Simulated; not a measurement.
## Calculated ²⁰⁹Bi NMR of the central transition for BaBiO3

Cell: a structure deposited in the COD whose atoms were relaxed with PBE, the cell held.

Space group C2/m (No. 12); a = 10.6206, b = 6.1322, c = 6.1851 Å, β = 125.39°.

| site | Wyckoff | site symmetry | x | y | z |
| --- | --- | --- | --- | --- | --- |
| Ba | 4i | m | 0.2493 | 0.0000 | 0.7411 |
| Bi3 | 2a | 2/m | 0.0000 | 0.0000 | 0.0000 |
| Bi4 | 2d | 2/m | 0.5000 | 0.0000 | 0.5000 |
| O5 | 4i | m | 0.2593 | 0.0000 | 0.1786 |
| O7 | 8j | 1 | 0.4550 | 0.7564 | 0.6949 |

One atom of each set is listed; the run and its k-mesh use a cell of 10 atoms with edges of 6.13, 6.13, 6.19 Å.

Method: Kohn–Sham DFT, PBE, plane waves and PAW, with spin–orbit coupling, 420 eV cutoff, Γ-centred 9×9×9 k-points, Fermi–Dirac smearing 0.05 eV.

²⁰⁹Bi has I = 9/2 and Q = -516.0 mb (Pyykkö 2018); at 16.4 T its Larmor frequency is ν₀ = 114.2 MHz (from the bare nuclear moment; shielding lowers the observed one by a per cent or two). Only the quadrupole interaction is simulated: positions count from each site's isotropic chemical shift, and shift anisotropy, dipolar and J coupling are left out.

The Bi sites: Bi3 (1 atom; 6 O at 2.28–2.30 Å); Bi4 (1 atom; 6 O at 2.14–2.15 Å).

Fitted components of the simulated spectrum:

```json
{"component": "A", "|C_Q| (MHz)": "19.1", "η": "0.11"}
{"component": "B", "|C_Q| (MHz)": "23.5", "η": "0.33"}
```

(1) Which site most likely gives which component?

Results:

(1) By the calculation, A is Bi4, B is Bi3. Like point charges on the first shell alone (each adding as 1/d³) would give the same order.

At this cell the principal stresses reach 5 GPa in size with PBE, which can matter for small gradients. Newer work puts Q(²⁰⁹Bi) near −420 mb, which would lower these couplings by about a fifth. With a gap of 0.12 eV under a smearing of 0.05 eV the band edges are partly filled, so small gradients can hang on the smearing and the k-mesh.

The run took 2.6 min of wall time (10 min of CPU time) and 4.7 GiB at its peak, on 4 threads of Intel Xeon 6975P-C (Granite Rapids) (x86_64; 48 cores open to the job, memory cap 10.0 GiB, no GPU), a shared host with a load of 0.3 a core.
